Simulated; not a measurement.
## Calculated with an electronic-structure code: Be2Ag, settings compared

Run with:

```bash
dft run input.yaml --threads 1 --pin off --max-ram 2560MiB --backend cpu --events-out ev --progress --plain --runs-dir out
```

Input:

```yaml
crystal:
  lattice:
    - [-0.0216548, 3.0907975, 3.12612975]
    - [3.09640674, -0.03730338, 3.14177833]
    - [3.16073023, 3.17077056, -0.10162786]
  atoms:
    - { symbol: Ag, position: [0.01282, 0.9986, 0.997516] }
    - { symbol: Ag, position: [0.256966, 0.23857, 0.246355] }
    - { symbol: Be, position: [0.621768, 0.633442, 0.6187] }
    - { symbol: Be, position: [0.133886, 0.621807, 0.614696] }
    - { symbol: Be, position: [0.626465, 0.622307, 0.125816] }
    - { symbol: Be, position: [0.631551, 0.122279, 0.615299] }
kpoints:
  mp_grid: { grid: [5, 5, 5], shift: [0.0, 0.5, 0.0] }
magnetization:
  spin_polarized: false
scf:
  occupations: { method: cold, width: 0.0447 }
hamiltonian:
  pseudopotentials: { kind: paw }
  xc: r2scan
basis:
  ecutwfc: 500
output:
  forces: true
  stress: true
  eigenvalues: true
```

Origin of the cell: a known structure type with other elements, at an estimated volume, so it need not be a known compound.

Output of this run (shortened):

```
Pseudopotentials: kind: paw
Pseudopotential: Ag, paw, valence charge 19, recommended cutoff 500 eV (meta_gga), Ag.paw
Pseudopotential: Be, paw, valence charge 2, recommended cutoff 500 eV (meta_gga), Be.paw
Functional definition: r2SCAN
  exchange = r2scan_x(k0 = k0, k1 = k1, a1 = a1)
  correlation = r2scan_c
Crystal: 6 atoms, lattice volume = 62.942 Å³
Basis set: ecut = 500 eV, 1583 PW (Γ), exchange–correlation on 144×144×144 points (64 copies of the dense FFT grid, shifted against one another)
Bands: 29, of which v1, the nominal top of the filled ones, is band 23 counted from 1 (22 counted from 0)
Symmetry: 1 space group operations
Space group: P1 (ITA 1), of the structure as read, at distance tolerance 4.0e-5 Å
[… 7 lines left out …]
Initial density: superposition of atomic densities (neutral atoms: chi_scale 0, normalization atom), corrected by the library's trained network
Functional: x = r2scan, c = r2scan; τ floored in thin density (d = 2e-4 eV/Å³)
SCF iter   1: F=—  HF=-15580.927792 eV  Δρ=6.92e-3  dr2=3.91e-2  dr2_τ=9.29e-2  defer=1
SCF iter   2: F=—  HF=-15580.959785 eV  S|Δr|=    0.00e0  Δρ=6.27e-3  dr2=1.86e-2  dr2_τ=1.78e-3  defer=87
SCF iter   3: F=—  HF=-15580.955753 eV  S|Δr|=    0.00e0  Δρ=2.21e-3  dr2=1.39e-3  dr2_τ=5.84e-5  defer=24
SCF iter   4: F=—  HF=-15580.955971 eV  S|Δr|=    0.00e0  Δρ=2.59e-4  dr2=4.80e-5  dr2_τ=4.08e-6  defer=24
SCF iter   5: F=—  HF=-15580.955975 eV  S|Δr|=    0.00e0  Δρ=1.62e-4  dr2=1.63e-5  dr2_τ=1.16e-6  defer=24
SCF iter   6: F=—  HF=-15580.955975 eV  S|Δr|=    0.00e0  Δρ=1.15e-4  dr2=9.33e-6  dr2_τ=5.12e-7  defer=24
SCF iter   7: F=—  HF=-15580.955973 eV  S|Δr|=    0.00e0  Δρ=2.87e-5  dr2=4.55e-7  dr2_τ=2.09e-8  defer=24
SCF iter   8: F=-15580.955973 eV  HF=-15580.955973 eV  S|Δr|=    0.00e0  Δρ=6.34e-6  dr2=2.15e-8  dr2_τ=1.65e-9
SCF 1 converged in 8 iterations: F = -15580.955973 eV  dr2 = 2.15e-8
SCF converged after 8 iterations
Stability not checked: this state was not tested for a lower state beside it, because cold or Methfessel-Paxton smearing, or corrected tetrahedra, fill the levels in a way that the test cannot read (fill_not_monotonic; […]
Free energy (F): -15580.955973 eV
Harris-Foulkes:  -15580.955973 eV  (|F-HF|=4.49e-9)
Internal energy: -15580.956083 eV  (E = F + TS)
E sigma→0 (E₀):  -15580.956010 eV
Entropy (-TS):   0.000109 eV (0.018 meV/atom)
Fermi energy:    13.915907 eV
--- Per-component energies (eV) ---
  E_band       = -610.014788
  E_kinetic    = 1135.071934
  E_local      = -6003.592659  (includes V_loc(G=0)·N_el)
  E_nonlocal   = 173.628166
  E_hartree    = 2755.847280
  E_xc         = -434.761690
  E_vxc        = -619.764251  (∫ρ·V_xc dr)
  E_paw        = -8082.228669  (= ΣΔE_a)
  E_vpaw       = -849.524947  (= ΣTr[D̂ρ^β])
  E_aug_tail   = 0.000104  (compensation charges beyond the density's cutoff)
  E_vtau       = 42.474879  (kinetic-family band-sum trace: ∫τ·v_τ [+ j·A + Jᵃ·Aᵃ] dr)
  E_ewald      = -5123.853819
  E_core_change = -1.066730  (= ΣΔE_core)
  E_smearing   = 0.000109  (= −TS)
  Σ components = -15580.955973   (vs F -15580.955973, Δ=0.00e0)
[… 2 lines left out …]
  atom   2  Ag     0.511046     0.188941     0.341909
  atom   3  Be    -0.215222     0.253752    -0.097710
  atom   4  Be     0.179421    -0.014100    -0.197138
  atom   5  Be    -0.244878    -0.053213     0.199500
  atom   6  Be     0.176423     0.126471     0.094193
  max |Σ_I F_I| component: 4.39e-5 eV/Å
--- Stress (GPa, compression-positive) ---
        6.125989      -1.419010       4.257866
       -1.419010       5.402296       4.280714
        4.257866       4.280714       3.524452
  P = ⅓ Tr σ = 5.0176 GPa (50.176 kbar)
```

The same input was run again with these changes:

1. `accuracy` default → high
2. `scf.occupations.method` cold → fermi_dirac; `scf.occupations.width` 0.0447 → 0.2
3. `kpoints.mp_grid.shift` [0.0, 0.5, 0.0] → [0.5, 0.5, 0.5]; `scf.occupations.method` cold → fermi_dirac; `scf.occupations.width` 0.0447 → 0.025
4. `scf.mixing` default → { algorithm: anderson, beta: 0.005, ndim: 1 }; `scf.max_iter` default → 75

| run | end | SCF iterations | P (GPa) | max force component (eV/Å) | moment (μB) | ΔE(σ→0) (meV/atom) |
| --- | --- | --- | --- | --- | --- | --- |
| base | converged | 8 | 5.02 | 0.511 | – | 0 |
| 1 | converged | 10 | 5.02 | 0.511 | – | 0.00 |
| 2 | converged | 6 | 5.19 | 0.519 | – | 1.44 |
| 3 | converged | 8 | 5.05 | 0.524 | – | 3.20 |
| 4 | SCF not converged | 75 | – | – | – | – |

Energies are compared only where functional, datasets, charge and starting cell are the same.

Not properties of the system: run 2 (too coarse or loose: `scf.occupations.width` = 0.2).

Caveats of the base run: the k mesh is coarse if the cell is a metal.

Run 2: wide smearing.

Time of the base run: 35 s on 1 thread of Arm Neoverse V1 (shared host), peak memory 0.54 GiB, from the program's own first density.
